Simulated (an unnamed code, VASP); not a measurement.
**One calculation of SiC, two programs**

```
C Si
1.0
     3.09121    0.00000    0.00000
    -1.54561    2.67707    0.00000
     0.00000    0.00000   28.00000
C Si
1 1
Cartesian
  0.0000 1.7847 14.0000
  1.5456 0.8924 14.0000
```

The cell was built by a generator and needn't be a form met in nature.

Alike in both runs: functional PBE; dispersion D3(BJ); k mesh 9 × 9 × 1; occupations gaussian, width 0.02 eV; no spin polarisation.

The unnamed code relaxed the structure, and its values are those at the end. VASP's run is a single point on that final structure, the one shown.

```csv
,VASP,unnamed code
version,VASP 6.6.1,unnamed code
potentials or method,"VASP PAW PBE potentials, release 64 (C, Si)","scalar-relativistic, plane waves, PAW"
plane-wave cutoff (eV),520,420
valence electrons in the cell,8,8
```

```csv
,VASP,unnamed code,unnamed code less VASP
gap on the k mesh at the Fermi level (eV),2.57,2.58,+0.010
least direct gap on the mesh (eV),2.57,2.58,+0.010
```

With one functional, cell and mesh, what is left measures potentials, basis and numerics. The unnamed code warned: «structure_snapped_to_symmetry».
